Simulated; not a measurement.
# SnO: the band gap up the ladder of functionals

An exercise on one series of results from a longer session: the logs are not shown, and one member is left open.

The runs shown are made with an electronic-structure code. PAW datasets, plane waves. The cell comes from a prototype generator: it can be a known phase or a hypothetical one. Spin polarisation is off.

## Starting point

The cell was relaxed beforehand with r2SCAN.

In-plane lattice: a = 3.787 Å, b = 3.759 Å, γ = 90.0°; thickness between the outer nuclei 2.34 Å. Sn has 4 O at 2.22 Å; O has 4 Sn at 2.22 Å.

The structure in full:

```cif
data_structure
_symmetry_space_group_name_H-M 'P 1'
_symmetry_Int_Tables_number 1
_cell_length_a 3.7870
_cell_length_b 3.7588
_cell_length_c 27.7045
_cell_angle_alpha 90.000
_cell_angle_beta 90.000
_cell_angle_gamma 90.000
_cell_volume 394.37
loop_
_atom_site_label
_atom_site_type_symbol
_atom_site_fract_x
_atom_site_fract_y
_atom_site_fract_z
_atom_site_occupancy
Sn1 Sn 0.30000 0.00000 0.38518 1
O1 O 0.30000 0.50000 0.34264 1
Sn2 Sn 0.80000 0.50000 0.30063 1
O2 O 0.80000 0.00000 0.34317 1
```
The sheet repeats along a and b alone.

Set-up of the first run:

Contents of input.yaml:

```yaml
crystal:
  lattice:
    - [3.7870113391, 0.0, 0.0]
    - [0.0, 3.7588302967, 0.0]
    - [0.0, 0.0, 27.7045215992]
  atoms:
    - { symbol: Sn, position: [0.3, 0.0, 0.3851753447] }
    - { symbol: O, position: [0.3, 0.5, 0.3426403352] }
    - { symbol: Sn, position: [0.8, 0.5, 0.3006332852] }
    - { symbol: O, position: [-0.2, 0.0, 0.3431682947] }
  periodic: [true, true, false]
kpoints:
  mp_grid: { grid: [8, 8, 1] }
  band_path:
    path: [[0, 0, 0], [0.5, 0, 0], [0.5, 0.5, 0], [0, 0.5, 0], [0, 0, 0]]
    npoints: 10
hamiltonian:
  xc: pbe
scf:
  occupations: { method: fermi_dirac, width: 0.02 }
  n_extra_bands: 5
output:
  forces: true
  stress: true
  eigenvalues: true
```

On the command line:

```sh
dft run input.yaml --threads 2 --pin off --max-ram 20275MiB --backend cpu --events-out ev --progress --plain --runs-dir out
```

Among the steps run: PBE bands along the symmetry lines; r2SCAN; Single point with HSE06; PBE+SOC at the same geometry; Single point with PBE0; Single point with LDA; HSE06+SOC at the same geometry; Single point with r2SCAN0; Hartree-Fock at the same geometry.

One of the session's tables, all rows but one given; the rest of the session is left out.

```
       level  gap (eV)
         PBE      3.08
      r2SCAN         ?
       HSE06      3.99
     PBE+SOC      3.07
        PBE0      4.71
         LDA      2.97
   HSE06+SOC      3.98
     r2SCAN0      4.96
Hartree-Fock      9.12
```

Estimate the missing values for r2SCAN.

As computed: gap (eV): 3.44. In the column «gap (eV)» it lies between PBE (3.08) and HSE06+SOC (3.98).

Meshes: PBE 8×8×1, r2SCAN 8×8×1, HSE06 6×6×1, PBE+SOC 8×8×1, PBE0 6×6×1, LDA 8×8×1, HSE06+SOC 4×4×1, r2SCAN0 6×6×1, Hartree-Fock 6×6×1

In words: The gap runs from 2.97 eV (LDA) to 9.12 eV (Hartree-Fock). Against HSE06, PBE is short by 0.91 eV, at 77 % of it, and r2SCAN 86 %. PBE0 lies 0.73 eV above HSE06, which differs from it by screening the long-range exchange.

Caveats from the session: Warnings in the runs' records: stress scf threshold loose, stress exchange threshold loose.

Run times: 9 timed runs behind this (inputs of 4 atoms) took 7.7 s to 2.8 min of wall time each (median 2 min), on 2 threads of AMD EPYC 7R13 (Zen 3), plus one NVIDIA H100 GPU for 6 of the runs. Among them: LDA single point, 7.7 s on 2 threads; PBE band structure, 9.6 s on 2 threads; r2SCAN single point, 18 s on 2 threads; r2SCAN0 single point, 2 min on one NVIDIA H100 GPU, with 2 threads; HSE06 single point, 2.6 min on one NVIDIA H100 GPU, with 2 threads; PBE0 single point, 2.7 min on one NVIDIA H100 GPU, with 2 threads. The times give a sense of scale, and aren't a controlled comparison. The hosts were shared, and the program was a development build.
